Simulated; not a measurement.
# LuAs (WC type): other levels of theory at one geometry

An exercise on one series of results from a longer session: the logs are not shown, and one member is left open.

Method: DFT at several levels, plane waves, PAW.

1 further run of the same task is left out (it didn't finish). Runs told in other sessions of the task aren't counted.

**The starting structure**

It takes space group P-6m2 (No. 187, hexagonal). Conventional cell: a = 3.936 Å, b = 3.936 Å, c = 3.585 Å, α = 90.00°, β = 90.00°, γ = 120.00°. Lu (site symmetry -6m2) is surrounded by 6 As at 2.89 Å. Around As (site symmetry -6m2) lie 6 Lu at 2.89 Å.

Coordinates:

```xyz
2
Lattice="3.9357 0.0000 0.0000 -1.9678 3.4084 0.0000 0.0000 0.0000 3.5853" Properties=species:S:1:pos:R:3 pbc="T T T"
Lu    0.0000    0.0000    0.0000
As    1.9678    1.1361    1.7927
```

This cell comes from an earlier session at PBE: 24.047 Å³/atom at 0.00 GPa, on a 10×10×10 mesh, metallic.

Levels to run: PBE+SOC; r²SCAN; PBEsol; LDA; HSE06. Hardware: 2 threads of Arm Neoverse V2, shared host.

The first run:

Input file input.yaml:

```yaml
crystal:
  lattice:
    - [3.9356564065, 0.0, 0.0]
    - [-1.9678282033, 3.4083784286, 0.0]
    - [0.0, 0.0, 3.5853138825]
  atoms:
    - { symbol: Lu, position: [0.0, 0.0, 0.0] }
    - { symbol: As, position: [0.6666666667, 0.3333333333, 0.5] }
basis:
  ecutwfc: 420
  ecutrho_ratio: 4
kpoints:
  mp_grid: { grid: [10, 10, 10] }
hamiltonian:
  xc: pbe
scf:
  occupations: { method: gaussian, width: 0.05 }
output:
  forces: true
  stress: true
  eigenvalues: true
  populations: true
  hubbard: { sites: [{ species: Lu, l: f }] }
  dos: { projected: true, de: 0.02 }
  write_density: true
  write_potential: true
  elf: true
  volumetric_format: npy
magnetization:
  noncollinear: true
  spin_orbit: true
```

Launch:

```sh
$ dft run input.yaml --threads 2 --pin off --max-ram 2662MiB --backend cpu --events-out ev --progress --plain --runs-dir out
```

Among the steps run: PBE+SOC; r²SCAN; PBEsol; LDA; HSE06.

One table of the session follows, with a row left open; its other results are not shown here.

```
  level  pressure (GPa)
    PBE             0.0
    LDA            -5.8
 PBEsol               ?
PBE+SOC            -0.2
 r²SCAN            -1.0
  HSE06             0.3
```

Estimate the missing values for PBEsol.

**Answer.** pressure (GPa): -3.3. In the column «pressure (GPa)» it lies between LDA (-5.8) and r²SCAN (-1.0).

The pressure runs from -5.8 GPa (LDA) to 0.3 GPa (HSE06); a negative pressure means that level wants a smaller cell, a positive one a larger cell. No level opens a gap over 0.05 eV on its mesh. Total energies of different levels have different zeros and can't be compared.

Caveats from the session: Warnings in the runs' records: stress scf threshold loose, filled band counts differ across k points, stress exchange threshold loose.

Wall-clock times with 2 atoms in the input: LDA single point, 6.1 s; PBEsol single point, 6.5 s; r2SCAN single point, 16 s; PBE single point, 25 s; PBE single point with spin-orbit coupling, 38 s; HSE06 single point, 44 s. They ran on 2 threads of Arm Neoverse V2. Each time covers all that its run computed. The machines were shared with other jobs. The program was a development build.
